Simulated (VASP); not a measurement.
# MoS2 in VASP: relaxation of the atoms with r2SCAN

Aim: the relaxation of the atoms of MoS2 with r2SCAN.

Program: VASP 6.6.1. These are calculated values, not measurements. Logs are shortened: lines on timing, memory, paths and dates and some standing lists are left out, and cuts for length are marked.

## Step 1: Starting point

The cell holds a slab with vacuum, 3 atoms: a = 3.128 Å, b = 3.152 Å, c = 20.000 Å, α = 90.00°, β = 90.00°, γ = 119.75°.

## Step 2: Relaxation of the atoms, r2SCAN

File INCAR:

```
PREC = Accurate
ENCUT = 520
EDIFF = 1E-6
ISMEAR = -1
SIGMA = 0.05
LREAL = False
LASPH = True
NELM = 100
ALGO = Normal
ISIF = 2
LWAVE = False
LCHARG = False
METAGGA = R2SCAN
LMIXTAU = True
IBRION = 2
NSW = 40
EDIFFG = -0.005
KPAR = 4
```

File KPOINTS:

```
regular mesh
0
Gamma
  12 12 1
```

File POSCAR:

```
MoS2
1.0
    3.1284000000      0.0000000000      0.0000000000
   -1.5642000000      2.7366402760      0.0000000000
    0.0000000000      0.0000000000     20.0000000000
Mo S
1 2
Direct
    0.3333333333      0.6666666667      0.5000000000
    0.6666666667      0.3333333333      0.5782500000
    0.6666666667      0.3333333333      0.4217500000
```

Potentials or basis: VASP PAW PBE potentials, release 64 (Mo_sv, S).

The run is started by

```sh
$ cat potpaw_PBE.64/Mo_sv/POTCAR potpaw_PBE.64/S/POTCAR > POTCAR
$ mpirun -np 4 vasp_std > vasp.out
```

OUTCAR:

```text
PREC = Accurate
   ENCUT = 520
   EDIFF = 1E-6
   ISMEAR = -1
   LREAL = False
   LASPH = True
   NELM = 100
   ISIF = 2
   METAGGA = R2SCAN
   IBRION = 2
   NSW = 40
   EDIFFG = -0.005

 ion  position               nearest neighbor table
   1  0.333  0.667  0.500-   2 2.39   3 2.39   2 2.39   3 2.39   2 2.40   3 2.40
   2  0.667  0.333  0.578-   1 2.39   1 2.39   1 2.40
   3  0.667  0.333  0.422-   1 2.39   1 2.39   1 2.40

  LATTYP: Found a base centered orthorhombic cell.
 ALAT       =     3.1284000000
 B/A-ratio  =     1.7495462703
 C/A-ratio  =     6.3930443677

  Lattice vectors:

 A1 = (   1.5642000000,  -2.7366402760,   0.0000000000)
 A2 = (   1.5642000000,   2.7366402760,   0.0000000000)
 A3 = (   0.0000000000,   0.0000000000,  20.0000000000)

Analysis of symmetry for initial positions (statically):
=====================================================================
 Subroutine PRICEL returns:
 Original cell was already a primitive cell.

 Routine SETGRP: Setting up the symmetry group for a
 base centered orthorhombic supercell.

 Subroutine GETGRP returns: Found  4 space group operations
 (whereof  4 operations were pure point group operations)
 out of a pool of  8 trial point group operations.

The static configuration has the point symmetry C_2v.

Analysis of symmetry for dynamics (positions and initial velocities):
=====================================================================
 Subroutine PRICEL returns:
 Original cell was already a primitive cell.

 Routine SETGRP: Setting up the symmetry group for a
 base centered orthorhombic supercell.

 Subroutine GETGRP returns: Found  4 space group operations
 (whereof  4 operations were pure point group operations)
 out of a pool of  8 trial point group operations.

The dynamic configuration has the point symmetry C_2v.

 Subroutine INISYM returns: Found  4 space group operations
 (whereof  4 operations are pure point group operations),
 and found     1 'primitive' translations

----------------------------------------------------------------------------------------

                                     Primitive cell

  volume of cell :     171.2261

  direct lattice vectors                    reciprocal lattice vectors
     3.128400000  0.000000000  0.000000000     0.319652218  0.182705781  0.000000000
    -1.564200000  2.736640276  0.000000000     0.000000000  0.365411563  0.000000000
     0.000000000  0.000000000 20.000000000     0.000000000  0.000000000  0.050000000

  length of vectors
     3.128400000  3.152129699 20.000000000     0.368183301  0.365411563  0.050000000

  position of ions in fractional coordinates (direct lattice)
     0.333333333  0.666666667  0.500000000
     0.666666667  0.333333333  0.578250000
     0.666666667  0.333333333  0.421750000

  ion indices of the primitive-cell ions
   primitive index   ion index
                 1           1
                 2           2
                 3           3

----------------------------------------------------------------------------------------

 KPOINTS: regular mesh

Automatic generation of k-mesh.
 Grid dimensions read from file:
 generate k-points for:   12   12    1

 Generating k-lattice:

  Cartesian coordinates                     Fractional coordinates (reciprocal lattice)
     0.026637685  0.015225482  0.000000000     0.083333333  0.000000000  0.000000000
     0.000000000  0.030450964  0.000000000     0.000000000  0.083333333  0.000000000
     0.000000000  0.000000000  0.050000000     0.000000000  0.000000000  1.000000000

  Length of vectors
     0.030681942  0.030450964  0.050000000

  Shift w.r.t. Gamma in fractional coordinates (k-lattice)
     0.000000000  0.000000000  0.000000000

 Subroutine IBZKPT returns following result:
 ===========================================

 Found     43 irreducible k-points:

 Following reciprocal coordinates:
            Coordinates               Weight
  0.000000  0.000000  0.000000      1.000000
  0.083333  0.000000  0.000000      4.000000
  0.166667  0.000000  0.000000      4.000000
  0.250000  0.000000  0.000000      4.000000
  0.333333 -0.000000  0.000000      4.000000
  0.416667  0.000000  0.000000      4.000000
[... 16 lines left out ...]
  0.333333  0.166667  0.000000      4.000000
  0.416667  0.166667  0.000000      4.000000
 [... further k-points ...]
   k-points           NKPTS =     43   k-points in BZ     NKDIM =     43   number of bands    NBANDS=     17
   number of dos      NEDOS =    301   number of ions     NIONS =      3
   total plane-waves  NPLWV =  86400
   dimension x,y,z NGX =    24 NGY =   24 NGZ =  150
   dimension x,y,z NGXF=    48 NGYF=   48 NGZF=  300
   ions per type =               1   2
   NGX,Y,Z   is equivalent  to a cutoff of  12.75, 12.66, 12.47 a.u.
   NGXF,Y,Z  is equivalent  to a cutoff of  25.51, 25.32, 24.94 a.u.
 SYSTEM =  unknown system
   PREC   = accura    normal or accurate (medium, high low for compatibility)
   ISTART =      0    job   : 0-new  1-cont  2-samecut
   ICHARG =      2    charge: 1-file 2-atom 10-const
   ISPIN  =      1    spin polarized calculation?
   LNONCOLLINEAR =      F non collinear calculations
   LSORBIT =      F    spin-orbit coupling
   LASPH  =      T    aspherical Exc in radial PAW
   ENCUT  =  520.0 eV  38.22 Ry    6.18 a.u.   5.82  5.86 37.19*2*pi/ulx,y,z
   NELM   =    100;   NELMIN=  2; NELMDL= -5     # of ELM steps
   EDIFF  = 0.1E-05   stopping-criterion for ELM
   LREAL  =      F    real-space projection
   EDIFFG = -.5E-02   stopping-criterion for IOM
   NSW    =     40    number of steps for IOM
   IBRION =      2    ionic relax: 0-MD 1-quasi-New 2-CG
   NFREE  =      1    steps in history (QN), initial steepest desc. (CG)
   ISIF   =      2    stress and relaxation
   ISYM   =      2    0-nonsym 1-usesym 2-fastsym
   POTIM  = 0.5000    time-step for ionic-motion
   TEBEG  =    0.0;   TEEND  =   0.0 temperature during run
   PSTRESS=    0.0 pullay stress
   NELECT =      26.0000    total number of electrons
   NUPDOWN=      -1.0000    fix difference up-down
   EMIN   =  10.00;   EMAX   =-10.00  energy-range for DOS
   EFERMI =   0.00;   METHOD = LEGACY
   ISMEAR =    -1;   SIGMA  =   0.05  broadening in eV -4-tet -1-fermi 0-gaus
   EFERMI_NEDOS =   21; number of points for ismear=-14 and -15
   IALGO  =     38    algorithm
   IMIX   =      4    mixing-type and parameters
     AMIX     =   0.40;   BMIX     =  1.00
     AMIX_MAG =   1.60;   BMIX_MAG =  1.00
  volume/ion in A,a.u.               =      57.08       385.16
  Fermi-wavevector in a.u.,A,eV,Ry     =   0.873392  1.650472 10.378712  0.762814
  Thomas-Fermi vector in A             =   1.992776
   LORBIT       =      0    0 simple, 1 ext, 2 COOP (PROOUT), +10 PAW based schemes
   METAGGA = R2SCAN    functional components
   LHFCALC =     F    Hartree Fock is set to
   AEXX    =    0.0000 exact exchange contribution
   IVDW    =     0    specifies the selected vdW correction
   LEPSILON=     F    determine dielectric tensor
   LRPA    =     F    only Hartree local field effects (RPA)
 conjugate gradient relaxation of ions
 non-spin polarized calculation
  energy-cutoff  :      520.00
  volume of cell :      171.23
 maximum number of plane-waves:      4636
   NGX = 11   NGY = 11   NGZ = 75

--------------------------------------- Ionic step        1  -------------------------------------------

 number of electron      26.0000002 magnetization

 Free energy of the ion-electron system (eV)
  ---------------------------------------------------
  ext. energy  EPLUGINS =         0.00000000
  ---------------------------------------------------
  free energy    TOTEN  =       -44.98326807 eV

  energy without entropy =      -44.98326807  energy(sigma->0) =      -44.98326807

------------------------ aborting loop because EDIFF is reached ----------------------------------------

  FORCE on cell =-STRESS in cart. coord.  units (eV):
  Direction    XX          YY          ZZ          XY          YZ          ZX
  --------------------------------------------------------------------------------------
  -------------------------------------------------------------------------------------
  Total        1.5967701      0.9395247      0.0117065      0.0000000      0.0000000      0.0000000
  in kB       14.9411140      8.7912132      0.1095385      0.0000000      0.0000000      0.0000000
  external PRESSURE =       7.9472886 kB  Pullay stress =       0.0000000 kB

 VOLUME and BASIS-vectors are now :
 -----------------------------------------------------------------------------
  energy-cutoff  :      520.00
  volume of cell :      171.23
      direct lattice vectors                 reciprocal lattice vectors
     3.128400000  0.000000000  0.000000000     0.319652218  0.182705781  0.000000000
    -1.564200000  2.736640276  0.000000000     0.000000000  0.365411563  0.000000000
     0.000000000  0.000000000 20.000000000     0.000000000  0.000000000  0.050000000
[... 75 lines left out ...]
 POSITION                                       TOTAL-FORCE (eV/Angst)
 -----------------------------------------------------------------------------------
     -0.00000      1.82676     10.00000         0.000000     -0.013936      0.000000
      1.56420      0.91105     11.56534        -0.000000      0.006968      0.001785
      1.56420      0.91105      8.43466        -0.000000      0.006968     -0.001785
 -----------------------------------------------------------------------------------
    total drift:                                0.000000     -0.002049      0.000000

  FREE ENERGIE OF THE ION-ELECTRON SYSTEM (eV)
  ---------------------------------------------------
  free  energy   TOTEN  =       -44.9834139358 eV

  energy  without entropy=      -44.9834139354  energy(sigma->0) =      -44.98341394

--------------------------------------- Ionic step        4  -------------------------------------------

 number of electron      26.0000002 magnetization

 Free energy of the ion-electron system (eV)
  ---------------------------------------------------
  ext. energy  EPLUGINS =         0.00000000
  ---------------------------------------------------
  free energy    TOTEN  =       -44.98341807 eV

  energy without entropy =      -44.98341807  energy(sigma->0) =      -44.98341807

 E-fermi :  -1.1278     XC(G=0):  -3.9072

 val. band max:       -2.1046319009   @ k =   0.3333   0.3333   0.0000
 cond. band min:      -0.1808655254   @ k =   0.3333   0.3333   0.0000
 fundamental gap:      1.9237663755
 Fermi energy:        -1.1278315640

 k-point     1 :       0.0000    0.0000    0.0000
  band No.  band energies     occupation
      1     -64.8667      2.00000
      2     -38.3068      2.00000
      3     -38.0556      2.00000
      4     -38.0381      2.00000
      5     -16.9913      2.00000
      6     -15.6074      2.00000
[... 9 lines left out ...]
     16       1.1208      0.00000
     17       1.2182      0.00000
[... 441 lines left out ...]
 k-point    24 :       0.4167    0.1667    0.0000
  band No.  band energies     occupation
      1     -64.8146      2.00000
      2     -38.4600      2.00000
      3     -38.2261      2.00000
      4     -38.2062      2.00000
      5     -14.7812      2.00000
      6     -14.7094      2.00000
[... 9 lines left out ...]
     16       1.6492      0.00000
     17       2.7322      0.00000

 [... further k-points ...]

------------------------ aborting loop because EDIFF is reached ----------------------------------------

  FORCE on cell =-STRESS in cart. coord.  units (eV):
  Direction    XX          YY          ZZ          XY          YZ          ZX
  --------------------------------------------------------------------------------------
  -------------------------------------------------------------------------------------
  Total        1.5696112      0.9488099     -0.0084548      0.0000000      0.0000000      0.0000000
  in kB       14.6869861      8.8780954     -0.0791121      0.0000000      0.0000000      0.0000000
  external PRESSURE =       7.8286565 kB  Pullay stress =       0.0000000 kB

 VOLUME and BASIS-vectors are now :
 -----------------------------------------------------------------------------
  energy-cutoff  :      520.00
  volume of cell :      171.23
      direct lattice vectors                 reciprocal lattice vectors
     3.128400000  0.000000000  0.000000000     0.319652218  0.182705781  0.000000000
    -1.564200000  2.736640276  0.000000000     0.000000000  0.365411563  0.000000000
     0.000000000  0.000000000 20.000000000     0.000000000  0.000000000  0.050000000

 POSITION                                       TOTAL-FORCE (eV/Angst)
 -----------------------------------------------------------------------------------
     -0.00000      1.82635     10.00000         0.000000     -0.000438      0.000000
      1.56420      0.91125     11.56528         0.000000      0.000219      0.003033
      1.56420      0.91125      8.43472         0.000000      0.000219     -0.003033
 -----------------------------------------------------------------------------------
    total drift:                                0.000000     -0.001120     -0.000000

  FREE ENERGIE OF THE ION-ELECTRON SYSTEM (eV)
  ---------------------------------------------------
  free  energy   TOTEN  =       -44.9834180662 eV

  energy  without entropy=      -44.9834180659  energy(sigma->0) =      -44.98341807

 reached required accuracy - stopping structural energy minimisation
```

Run time: 6.7 min. Hardware: 4 MPI ranks of Intel Xeon 6975P-C (Granite Rapids), shared host; peak memory 0.39 GiB.

What came out:

| Quantity | Value |
| --- | --- |
| Free energy | -44.9834 eV |
| Energy gained by relaxing | 0.0 meV/atom |
| Ionic steps | 4 |
| Largest force after relaxing | 0.003 eV/Å |
| Band gap on the k mesh | 1.92 eV, direct |

Forces on the atoms (eV/Å):
```
Mo   0.000  0.000  0.000
S    0.000  0.000  0.003
S    0.000  0.000 -0.003
```

The path:
```
step  energy change (eV)  largest force (eV/Å)  pressure (GPa)
   1              0.0000                0.0614            0.79
   2             -0.0001                0.0339            0.78
   3             -0.0001                0.0139            0.78
   4             -0.0001                0.0030            0.78
```

Final structure:
```
CELL_PARAMETERS angstrom
3.12840 0.00000 0.00000
-1.56420 2.73664 0.00000
0.00000 0.00000 20.00000
ATOMIC_POSITIONS crystal
Mo 0.33368 0.66737 0.50000
S 0.66649 0.33298 0.57826
S 0.66649 0.33298 0.42174
```

Levels at points of the mesh, in eV from the valence-band top:
```
           k point  band 11  band 12  band 13  band 14  band 15  band 16
(0.00, 0.00, 0.00)    -1.58    -1.51    -0.08     3.02     3.08     3.23
(0.50, 0.00, 0.00)    -2.08    -1.03    -0.65     2.54     3.06     4.25
(0.00, 0.50, 0.00)    -2.12    -0.93    -0.71     2.53     3.04     4.29
```

Caveat: the PAW data sets were made with another functional, which shifts forces and pressure a little. r2SCAN opens gaps a little over a GGA but as a rule still falls short of measured ones.
